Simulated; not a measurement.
## Si7Ge: competing structures

Theory: DFT PBE, scalar-relativistic, plane waves, PAW. Settings: cutoff 420 eV, Γ-centred meshes spaced at most about 0.3 Å⁻¹ (2π included), Gaussian smearing. No spin polarisation.

Formation energies are uncorrected and refer to the elements' standard structures at the same level.

All energies are static (0 K, no zero-point motion). Only the structures computed here compete, so a lower one can exist. Kohn–Sham gaps at this level usually fall short of measured ones.

Invented guesses and database cells were relaxed alike, and ends that match in structure were merged. ΔE counts from the first row. Coordination counts Si atoms around Ge (those within 1.25 times the shortest such distance or 1.15 times the sum of covalent radii, 1.27 where that leaves under three). The ends were matched against large subsets of the Crystallography Open Database and the Materials Project, so a missing match doesn't prove that a structure is unreported.

```csv
#,reached from,type and space group,atoms,Å³/atom,coordination,ΔE (meV/atom),gap on mesh (eV),in databases
1,a Materials Project cell,P-43m (No. 215),8,20.8,Ge 4,0,0.42,Materials Project
2,a cell proposed by chemical analogy,R-3m (No. 166),16,20.8,Ge 3,0,0.54,no match
3,a cell proposed by chemical analogy,P-4m2 (No. 115),8,20.8,Ge 4,0,0.56,no match
4,a cell proposed by chemical analogy,R3m (No. 160),8,20.8,Ge 4,1,0.55,no match
5,a cell proposed by chemical analogy,P6_3mc (No. 186),16,20.8,Ge 4,11,0.27,no match
```

The first two are tied within the noise. The first: Space group P-43m (No. 215), cubic, a = 5.501 Å. Around Si on a site of symmetry -42m lie 4 Si at 2.37 Å; Si on a site of symmetry 3m has 3 Si at 2.37 Å and 1 Ge at 2.41 Å; around Ge lie 4 Si at 2.41 Å. Its energy over the elements is +0.007 eV/atom. The formation energy is too near zero to say whether this cell lies below the elements. Materials Project cells can be hypothetical, and an observed structure of this formula, if there is one, may be missing.

```
Si Ge
1.0
     5.50090    0.00000    0.00000
     0.00000    5.50090    0.00000
     0.00000    0.00000    5.50090
Si Ge
7 1
Direct
  0.00000 0.50000 0.50000
  0.74706 0.74706 0.25294
  0.50000 0.00000 0.50000
  0.50000 0.50000 0.00000
  0.74706 0.25294 0.74706
  0.25294 0.74706 0.74706
  0.25294 0.25294 0.25294
  0.00000 0.00000 0.00000
```

The second: Space group R-3m (No. 166), trigonal, a = 7.781 Å, c = 19.055 Å. Si on a site of symmetry 3m is surrounded by 4 Si at 2.38 Å; Si on a site of symmetry m has 4 Si at 2.37–2.38 Å; Si on a second site of symmetry m is surrounded by 3 Si at 2.36–2.37 Å and 1 Ge at 2.40 Å; around Ge lie 3 Si at 2.40 Å and 1 Ge at 2.44 Å. Counting Si atoms around Ge, the first has Ge 4 and the second has Ge 3. Cells relaxed within their symmetry can be saddle points.
